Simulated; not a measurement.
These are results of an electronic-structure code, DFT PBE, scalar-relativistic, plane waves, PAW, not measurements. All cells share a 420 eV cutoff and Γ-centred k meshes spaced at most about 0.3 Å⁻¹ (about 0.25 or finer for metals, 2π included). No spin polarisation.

These are static total energies at zero pressure.

Problem. Order these relaxed structures of GaP₄ by energy, lowest first, with the energy over the lowest of them.
A.

```cif
data_structure
_symmetry_space_group_name_H-M 'Cmmm'
_symmetry_Int_Tables_number 65
_cell_length_a 4.9040
_cell_length_b 5.1073
_cell_length_c 7.0585
_cell_angle_alpha 90.000
_cell_angle_beta 90.000
_cell_angle_gamma 90.000
_cell_volume 176.79
loop_
_atom_site_label
_atom_site_type_symbol
_atom_site_symmetry_multiplicity
_atom_site_Wyckoff_symbol
_atom_site_fract_x
_atom_site_fract_y
_atom_site_fract_z
_atom_site_occupancy
Ga1 Ga 2 b 0.50000 0.00000 0.00000 1
P1 P 8 n 0.50000 0.72692 0.66698 1
```

B.

```cif
data_structure
_symmetry_space_group_name_H-M 'Pn-3m:1'
_symmetry_Int_Tables_number 224
_cell_length_a 9.0157
_cell_length_b 9.0157
_cell_length_c 9.0157
_cell_angle_alpha 90.000
_cell_angle_beta 90.000
_cell_angle_gamma 90.000
_cell_volume 732.83
loop_
_atom_site_label
_atom_site_type_symbol
_atom_site_symmetry_multiplicity
_atom_site_Wyckoff_symbol
_atom_site_fract_x
_atom_site_fract_y
_atom_site_fract_z
_atom_site_occupancy
Ga1 Ga 2 a 0.00000 0.00000 0.00000 1
P1 P 8 e 0.31197 0.31197 0.31197 1
```

Solution. A (0 meV/atom), B (727 meV/atom). Forms: A Cmmm; B Pn-3m. Counting P atoms around Ga (those within 1.25 times the shortest such distance or 1.15 times the sum of covalent radii; the shortest distance is added where it is long for a bond): A has Ga 4 from 2.7 Å; B has Ga 4 from 2.9 Å. A holds P–P nets (shortest 2.32 Å); B holds P–P pairs (shortest 1.94 Å). Both come from invented guesses. Even the lowest of the cells shown lies +0.20 eV/atom against the elements.

In Cmmm an odd number of electrons in the primitive cell allows no gap without spin; a larger cell or a magnetic state could open one. Cells relaxed within their symmetry can be saddle points. Some structure types and database cells were kept out of the candidates from the start, so a known form may be missing.
